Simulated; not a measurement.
**Energy ranking of ScF structures**

Theory: DFT PBE, scalar-relativistic, plane waves, PAW. Settings: cutoff 420 eV, Γ-centred meshes spaced at most about 0.3 Å⁻¹, and about 0.25 Å⁻¹ or finer for metals (2π included), Gaussian smearing. Spin is collinear in cells that carry moments; the others ran without spin or lost their moments.

Formation energies are uncorrected and refer to the elements' standard structures at the same level (F₂ as a molecule).

All energies are static (0 K, no zero-point motion). The comparison covers the computed candidates alone. For metals, differences of a few meV/atom aren't resolved. Weakly bound directions are ill-defined at this level, which has no dispersion term (R-3m at 17.3 Å³/atom, R-3m at 18.6 Å³/atom), and this can change margins and order among such cells. Another magnetic order may lie lower.

Invented guesses were relaxed alike, and ends that match in structure, energy and magnetic state were merged. ΔE counts from the first row. Coordination counts F atoms around Sc (those within 1.25 times the shortest such distance or 1.15 times the sum of covalent radii, 1.27 where that leaves under three). The ends were matched against large subsets of the Crystallography Open Database and the Materials Project, so a missing match doesn't prove that a structure is unreported.

```
#                           reached from        type and space group  atoms  Å³/atom  coordination  ΔE (meV/atom)  gap on mesh (eV)           moments  in databases
1    a cell proposed by chemical analogy              R-3m (No. 166)      4     17.3          Sc 3              0              0.00  parallel, 0.3 μB      no match
2    a cell proposed by chemical analogy              R-3m (No. 166)      4     18.6          Sc 3              3              0.00  parallel, 0.3 μB      no match
3    a cell proposed by chemical analogy  litharge, P4/nmm (No. 129)      4     15.9          Sc 4             28              0.00              none      no match
4  VO type (P2_1/m), changed on relaxing            P4/nmm (No. 129)      4     14.0          Sc 5            126              0.00              none      no match
```

The first two are tied within the noise. The first: Space group R-3m (No. 166), trigonal, a = 3.274 Å, c = 22.379 Å. Around Sc lie 3 F at 2.20 Å; around F lie 3 Sc at 2.20 Å. Its energy over the elements is −2.49 eV/atom. A negative formation energy is needed for stability but isn't enough: competing phases decide. An observed structure of this formula, if there is one, may be missing.

Space group R-3m:H (No. 166). a = 3.274 Å, b = 3.274 Å, c = 22.379 Å, α = 90.00°, β = 90.00°, γ = 120.00°
| atom | site | symmetry | x | y | z |
| --- | --- | --- | --- | --- | --- |
| Sc | 6c | 3m | 0.0000 | 0.0000 | 0.7239 |
| F | 6c | 3m | 0.3333 | 0.6667 | 0.7745 |

The second: Space group R-3m (No. 166), trigonal, a = 3.266 Å, c = 24.102 Å. Sc is surrounded by 3 F at 2.20 Å; around F lie 3 Sc at 2.20 Å. Counting F atoms around Sc, the first and the second both have Sc 3. Cells relaxed within their symmetry can be saddle points.
